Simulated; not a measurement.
The calculation used DFT PBE, scalar-relativistic, plane waves, PAW. Settings: cutoff 420 eV, Γ-centred meshes spaced at most about 0.3 Å⁻¹, and about 0.25 Å⁻¹ or finer for metals (2π included), Gaussian smearing. No spin polarisation.

Each guess is relaxed in cell and atoms at zero pressure, on a coarse mesh first where it starts far from rest and then on a converged one. The steps can't lower the symmetry of the start, but it can rise. Energies are static (0 K, no zero-point motion).

Two unrelaxed guesses for NbAl2F3:

Guess 1.

Space group P6/mmm (No. 191). a = 5.395 Å, b = 5.395 Å, c = 3.129 Å, α = 90.00°, β = 90.00°, γ = 120.00°
```tsv
atom	site	symmetry	x	y	z
Al	2d	-6m2	0.6667	0.3333	0.5000
Nb	1b	6/mmm	0.0000	0.0000	0.5000
F	3f	mmm	0.0000	0.5000	0.0000
```

Guess 2.

Space group P-6m2 (No. 187). a = 3.647 Å, b = 3.647 Å, c = 6.816 Å, α = 90.00°, β = 90.00°, γ = 120.00°
| atom | site | symmetry | x | y | z |
| --- | --- | --- | --- | --- | --- |
| Al | 2i | 3m. | 0.6667 | 0.3333 | 0.2355 |
| Nb | 1a | -6m2 | 0.0000 | 0.0000 | 0.0000 |
| F | 1b | -6m2 | 0.0000 | 0.0000 | 0.5000 |
| F | 1c | -6m2 | 0.3333 | 0.6667 | 0.0000 |
| F | 1d | -6m2 | 0.3333 | 0.6667 | 0.5000 |

Question: Where do they end, and which end is lower?

Answer: Guess 1 ends lower, by 92 meV/atom. Guess 1: P6/mmm at 13.1 Å³/atom → P6/mmm at 13.2 Å³/atom; Guess 2: P-6m2 at 13.1 Å³/atom → P-6m2 at 14.1 Å³/atom. Counting F atoms around Al and Nb (those within 1.25 times the shortest such distance or 1.15 times the sum of covalent radii, 1.27 where that leaves under three; a plus sign parts nearer from farther groups; the shortest distance is added where it exceeds 1.18 times the sum of covalent radii), the end of guess 1 has Nb 12 from 3.1 Å, Al 6 from 2.3 Å and the end of guess 2 has Nb 3, Al 6+3 from 2.6 Å. End of guess 1. Conventional cell: a = 5.018 Å, c = 3.641 Å. Al has 6 F at 2.33 Å, 3 Al at 2.90 Å and 3 Nb at 2.90 Å; Nb is surrounded by 6 Al at 2.90 Å and 12 F at 3.10 Å; around F lie 4 Al at 2.33 Å, 4 F at 2.51 Å and 4 Nb at 3.10 Å. End of guess 2. Conventional cell: a = 3.796 Å, c = 6.777 Å. Al has 6 F at 2.57 Å, 1 Al at 2.70 Å, 3 F at 2.99 Å and 3 Nb at 2.99 Å; around Nb lie 3 F at 2.19 Å and 6 Al at 2.99 Å; F on its first site is surrounded by 3 F at 2.19 Å and 6 Al at 2.57 Å (long against the sum of covalent radii); 2 more sites not described.

Ends held by symmetry can be saddle points. Neither end is the lowest form computed: that has space group R-3m (No. 166) and lies 0.59 eV/atom below the better end. A magnetic state wasn't ruled out in cells without spin, among them P6/mmm, P-6m2.

Some types were kept out of the candidates beforehand, so the set may lack a known form.
